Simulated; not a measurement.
**Relaxing ZrS3**

Computed with DFT PBE, scalar-relativistic, plane waves, PAW. Cutoff 420 eV, Γ-centred k mesh, Gaussian smearing, no spin polarisation in the final step.

A relaxed cell is given with its space group left out.

```
CELL_PARAMETERS angstrom
3.16610 1.82795 3.42076
-3.16610 1.82795 3.42076
0.00000 -3.65590 3.42076
ATOMIC_POSITIONS crystal
Zr 0.00000 0.00000 0.00000
S 0.50000 0.00000 0.00000
S 0.00000 0.50000 0.00000
S 0.00000 0.00000 0.50000
```

Energies over the elements count from the elements' standard structures at the same level, with no empirical corrections.

(1) What space group does it have?

(2) How far does it lie from the elements in energy?

(3) Is it a metal?

## Answers

(1) R-3m (No. 166). Conventional cell: a = 6.332 Å, c = 10.262 Å. Zr has 6 S at 2.50 Å; around S lie 2 Zr at 2.50 Å.

(2) -0.58 eV/atom.

(3) Yes, bands cross the Fermi level on the 12×12×12 mesh.

The final run used a 12×12×12 mesh on its 4-atom cell and 0.10 eV smearing. The k mesh leaves about 4 meV/atom of noise in metals. The cell came from a trial start, so ZrS3 may not exist in this structure.

Cost: 5 timed runs behind this (inputs of 2 to 32 atoms) needed 11 s to 3.9 min of wall time each (median 25 s), on 1 to 10 threads of Intel Xeon Platinum 8259CL (Skylake/Cascade Lake), where recorded. Some hosts were shared, and the program was a development build.
